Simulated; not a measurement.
**FeCo3: zone-centre modes**

These are results of DFT PBE, scalar-relativistic, plane waves, PAW, not measurements. Plane waves to 420 eV; Γ-centred k mesh 24×24×6; Gaussian smearing of 0.20 eV. Collinear spin, site moments 2.4, 1.7, 1.7, 1.7 μB. Phonons by linear response, acoustic sum rule imposed.

Equilibrium structure at this level:
```xyz
4
Lattice="2.4964 0.0000 0.0000 -1.2482 2.1620 0.0000 0.0000 0.0000 8.2246" Properties=species:S:1:pos:R:3 pbc="T T T"
Fe    0.0000    1.4413    0.0000
Co    0.0000    1.4413    4.1123
Co    1.2482    0.7207    2.1019
Co    1.2482    0.7207    6.1226
```

The structure comes from a generated guess, relaxed at this level; another structure or a mixture of phases may lie lower. In a metal, frequencies depend on the k mesh and the smearing, soft modes most.

Optical modes at Γ:
```json
{"frequency (meV)": "6.6", "degeneracy": "2"}
{"frequency (meV)": "10.4", "degeneracy": "2"}
{"frequency (meV)": "15.7", "degeneracy": "2"}
{"frequency (meV)": "26.7", "degeneracy": "1"}
{"frequency (meV)": "27.4", "degeneracy": "1"}
{"frequency (meV)": "34.1", "degeneracy": "1"}
```

All 9 optical modes at Γ are real: no displacement of atoms at fixed cell lowers the energy to second order. Strains and modes at other wave vectors aren't tested by this run.

Time and hardware: the PBE phonon run behind this needed 33 min of wall time on 4 threads of Intel Xeon at 2.7 GHz, with a peak memory of 5.8 GiB. Launch command: `dft run input.yaml --threads 4 --pin off --max-ram 8192MiB --backend cpu --events-out ev --progress --plain --runs-dir out`. The host was shared with other jobs. The program was a development build.
